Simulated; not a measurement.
Theory: DFT PBE, scalar-relativistic, plane waves, PAW. Cutoff 420 eV, Γ-centred meshes of about 0.25 Å⁻¹ or finer for metals and 0.3 Å⁻¹ for insulators (2π included), Gaussian smearing. No spin polarisation.

These are static total energies at zero pressure.

Two forms of Li3YIr3Pd were relaxed alike.

A.

```xyz
8
Lattice="4.2573 0.0000 0.0000 0.0000 4.2573 0.0000 0.0000 0.0000 6.9151" Properties=species:S:1:pos:R:3 pbc="T T T"
Li    2.1287    0.0000    4.3832
Li    0.0000    2.1287    4.3832
Li    2.1287    2.1287    5.7489
Y     0.0000    0.0000    2.4032
Pd    2.1287    2.1287    2.3317
Ir    2.1287    0.0000    0.3298
Ir    0.0000    2.1287    0.3298
Ir    0.0000    0.0000    5.8306
```

B.

```xyz
8
Lattice="3.9545 0.0000 0.0000 0.0000 3.9545 0.0000 0.0000 0.0000 8.7101" Properties=species:S:1:pos:R:3 pbc="T T T"
Li    1.9772    0.0000    7.4075
Li    0.0000    1.9772    7.4075
Li    0.0000    0.0000    2.0693
Y     1.9772    1.9772    1.5746
Pd    0.0000    0.0000    5.6446
Ir    1.9772    0.0000    3.7075
Ir    0.0000    1.9772    3.7075
Ir    1.9772    1.9772    5.5079
```

Problem. Which would you expect to be lower, and how large is the difference?

Solution. A is lower, by 40 meV/atom. A has space group P4mm (No. 99), 15.7 Å³/atom and no gap on its mesh; B has space group P4mm (No. 99), 17.0 Å³/atom and no gap. Counting all near atoms (those within 1.25 times the shortest distance at each site; a plus sign parts nearer from farther groups; a slash parts the counts of unlike sites), A has Li 8+4/4+9, Y 12+2, Pd 12+2, Ir 8+4/13 and B has Li 4+4/8, Y 8+4, Pd 12, Ir 12. The denser one is the lower, and pressure would at first widen the difference. In A, Li on a site of symmetry 2mm is surrounded by 2 Li at 2.53 Å, 2 Ir at 2.57 Å, 1 Ir at 2.86 Å, 2 Y at 2.91 Å, 2 Pd at 2.96 Å and 4 Li at 3.01 Å; around Y lie 4 Li at 2.91 Å, 4 Ir at 2.97 Å, 4 Pd at 3.01 Å and 2 Ir at 3.43–3.49 Å; Pd has 4 Ir at 2.92 Å, 4 Li at 2.96 Å, 4 Y at 3.01 Å and 2 Li at 3.42–3.50 Å; Ir on a site of symmetry 2mm has 2 Ir at 2.56 Å, 2 Li at 2.60 Å, 1 Li at 2.86 Å, 2 Pd at 2.92 Å, 2 Y at 2.97 Å and 4 Ir at 3.01 Å; 2 more sites not described. In B, Li on a site of symmetry 2mm has 2 Pd at 2.65 Å, 2 Ir at 2.74 Å, 4 Li at 2.80 Å and 2 Y at 3.49 Å; Y is surrounded by 4 Li at 2.84 Å, 4 Ir at 2.91 Å, 4 Li at 3.49 Å, 1 Ir at 3.93 Å and 4 Y at 3.95 Å; around Pd lie 4 Li at 2.65 Å and 8 Ir at 2.77–2.80 Å; Ir on a site of symmetry 2mm has 2 Li at 2.57 Å, 6 Ir at 2.67–2.80 Å, 2 Pd at 2.77 Å and 2 Y at 2.91 Å; 2 more sites not described. Both come from trial cells of a structure search, whose lowest cell (R-3m, 15.2 Å³/atom) lies 115 meV/atom below the lower of the two.

These runs have no spin–orbit coupling, which can matter for Ir. Trial moments fell under 0.15 μB along the way in P4mm; another start might hold them. Cells relaxed within their symmetry can be saddle points. Some structure types and database cells were kept out of the candidates from the start, so a known form may be missing.

Wall-clock times with 8 atoms in the input, where recorded: PBE single point (2 runs), 22 to 26 s each; PBE cell relaxation (3 runs), 23 s to 2 min each. They ran on one thread of Intel Xeon 6975P-C (Granite Rapids). Launch command: `dft run input.yaml --threads 1 --pin off --max-ram 2560MiB --backend cpu --events-out ev --progress --plain --runs-dir out`. Each time covers all that its run computed. The hosts were shared, and the program was a development build.
